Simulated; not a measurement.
All numbers below come from DFT PBE, scalar-relativistic, plane waves, PAW. Cutoff 420 eV, Γ-centred meshes of about 0.25 Å⁻¹ or finer for metals and 0.3 Å⁻¹ for insulators (2π included), Gaussian smearing. No spin polarisation.

Relaxed structures of In3PN2, with energies over the first row. Coordination counts N or P atoms around In (for each partner element, those within 1.25 times its shortest distance or 1.15 times the sum of covalent radii, where it is the nearest in units of that sum or under 1.3; a plus sign parts groups by distance over the sum of covalent radii; a slash parts the counts of unlike sites).

```tsv
#	form	sites	V (Å³/atom)	coordination	ΔE (meV/atom)
1	Pm	In 1b, 1a, 1a; P 1b; N 1b, 1a	20.3	In 3/3+2/4+1	0
2	Immm	In 4i, 2d; P 2b; N 4j	16.6	In 2+4/6	51
```

A further structure, relaxed alike:

Space group Imm2 (No. 44). a = 3.765 Å, b = 11.373 Å, c = 5.330 Å, α = 90.00°, β = 90.00°, γ = 90.00°
```csv
atom,site,symmetry,x,y,z
In,4d,m..,0.5000,0.3146,0.6525
In,2b,mm2,0.5000,0.0000,0.5677
P,2a,mm2,0.0000,0.0000,0.8812
N,4d,m..,0.0000,0.3283,0.8759
```

Question: Where does it fall in the ranking, and at what energy?

Answer: It is the lowest, 159 meV/atom below row 1, with space group Imm2 (No. 44) and 19.0 Å³/atom. Counting N or P atoms around In, this cell has In 4 and row 1 has In 3/3+2/4+1. In on a site of symmetry m has 3 N at 2.19–2.23 Å and 1 P at 2.56 Å; around In on a site of symmetry mm2 lie 2 N at 2.20 Å and 2 P at 2.52 Å; around P lie 4 In at 2.52–2.56 Å; N is surrounded by 4 In at 2.19–2.23 Å.

Even the lowest cell shown lies +0.09 eV/atom against the elements' standard structures at this level. Trial moments fell under 0.15 μB along the way in Imm2, Pm and Immm; another start might hold them. With atoms moved at random, the further cell came back. Row 1 and row 2 had no clear such test and can be saddle points. Some types were kept out of the candidates beforehand, so the set may lack a known form.

Wall times, where recorded: PBE single point (6 runs, 6 atoms), 76 s to 2.3 min each on one thread; PBE cell relaxation (3 runs, 6 atoms), 7.9 to 8.4 min each on one thread; PBE phonon run, 26 min on 3 threads. They ran on Intel Xeon at 2.5 GHz (Skylake/Cascade Lake). Launch command of the longest: `dft run input.yaml --threads 3 --pin off --max-ram 7680MiB --backend cpu --events-out ev --progress --plain --runs-dir out`. The times give a sense of scale, and aren't a controlled comparison. The hosts were shared, so the times are rough. The program was a development build.
